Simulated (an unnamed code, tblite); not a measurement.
# MgCl2 with GFN1-xTB from a Python script

These are simulated results from tblite 0.8.0, not measurements. The cell was built from a prototype and was relaxed with r2SCAN+rVV10 in plane waves (unnamed code). Not every such cell is a known phase. All runs are without spin polarisation.

It is hexagonal, P6_3/mmc (No. 194); conventional cell a = 3.512 Å, c = 12.403 Å, 22.08 Å³ an atom. Around Mg lie 6 Cl at 2.54 Å; around Cl lie 3 Mg at 2.54 Å.

tblite solves periodic systems at the zone centre alone, so the script builds a cluster of 3×3×1 conventional cells (54 atoms), which folds in a coarse mesh of k points.

Input script:

```python
import json
from ase import Atoms
from ase.build import make_supercell
from ase.units import Bohr, GPa, Hartree
from tblite.interface import Calculator

atoms = Atoms(['Mg', 'Mg', 'Cl', 'Cl', 'Cl', 'Cl'],
              cell=[[3.51196042, 0.0, 0.0], [-1.75598021, 3.04144694, 0.0], [0.0, 0.0, 12.40295673]],
              scaled_positions=[[0.333333333, 0.666666667, 0.25], [0.666666667, 0.333333333, 0.75], [0.666666667, 0.333333333, 0.373500022], [0.666666667, 0.333333333, 0.126499978], [0.333333333, 0.666666667, 0.873500022], [0.333333333, 0.666666667, 0.626499978]],
              pbc=True)
cluster = make_supercell(atoms, [[3, 0, 0], [0, 3, 0], [0, 0, 1]])
calc = Calculator('GFN1-xTB', cluster.numbers, cluster.positions / Bohr, lattice=cluster.cell[:] / Bohr, periodic=cluster.pbc)
calc.set('temperature', 0.02 / Hartree)
calc.set('max-iter', 150)
res = calc.singlepoint()
levels = res.get('orbital-energies') * Hartree
nv = round(res.get('orbital-occupations').sum() / 2)
cells = len(cluster) // len(atoms)
out = {'energy_per_cell': res.get('energy') * Hartree / cells, 'homo': levels[nv - 1], 'lumo': levels[nv],
       'stress': (-res.get('virial') * Hartree / cluster.get_volume() / GPa).tolist(), 'charges': res.get('charges')[:len(atoms)].tolist(), 'electrons': 2 * nv / cells}
json.dump(out, open('results.json', 'w'))
for key, value in out.items():
    print(key, value)
```

Command: `python run.py`.

Output:

```
------------------------------------------------------------
  cycle        total energy    energy error   density error
------------------------------------------------------------
      1     -166.6883324615  -1.6644235E+02   7.3864774E-01
      2     -168.4422853902  -1.7539529E+00   3.1993989E-01
      3     -168.4536545784  -1.1369188E-02   1.0148076E-01
      4     -168.4554457785  -1.7912001E-03   3.7179348E-02
      5     -168.4706092895  -1.5163511E-02   1.2584065E-02
      6     -168.4723481320  -1.7388425E-03   2.5005061E-03
      7     -168.4724225010  -7.4368968E-05   7.4952944E-04
      8     -168.4724290773  -6.5763183E-06   5.3319914E-05
      9     -168.4724291117  -3.4351388E-08   2.2677766E-07
------------------------------------------------------------

energy_per_cell -509.37425589113417
homo -10.941871392438182
lumo -8.626147363050036
stress [[0.2549713849182209, -7.298081518911339e-05, -3.2975126646548e-06], [-7.298081518906456e-05, 0.25488712695572324, 1.9038198098584228e-06], [-3.2975126647313676e-06, 1.9038198097802074e-06, -4.259362790120009]]
charges [0.570811469773056, 0.5708114697730328, -0.28540491880285274, -0.28540680113079, -0.28540680113078815, -0.2854049188028435]
electrons 32.0
```

The cycle table is in hartree for the whole cluster, and the lines after it are in eV (the energy for one cell). The printed stress is in GPa and positive in compression, and the pressure is its mean diagonal.

GFN1-xTB gives a gap of 2.32 eV. On the same cell, plane-wave PBE (unnamed code, 12×12×2 k points and the special points) gives a gap of 4.57 eV and r2SCAN a gap of 5.34 eV; on shared hosts these took about 9.6 and 24 core-seconds on the 6-atom cell. Semilocal gaps usually lie below measured ones. xTB was fitted to molecules, so gaps, charges and pressures of solids can be far off, and the gap also depends on the size of the cluster.

The same script was run on cells scaled at fixed shape and fractional coordinates:

| volume (Å³/atom) | energy (meV/atom) | pressure (GPa, positive in compression) | gap (eV) |
| --- | --- | --- | --- |
| 19.43 | 23.6 | 4.83 | 2.53 |
| 20.76 | -0.6 | 1.25 | 2.42 |
| 22.08 | 0.0 | -1.25 | 2.32 |
| 23.41 | 18.1 | -3.03 | 2.21 |
| 24.73 | 48.7 | -4.29 | 2.11 |

A Birch-Murnaghan fit puts the minimum at 21.36 Å³/atom, 3.3 % below the given cell, with a bulk modulus of 40.8 GPa at fixed shape.

xTB was fitted mostly to molecules, and a small cluster samples few k points, so gaps, pressures and kinks along a curve can be far from a solid's.
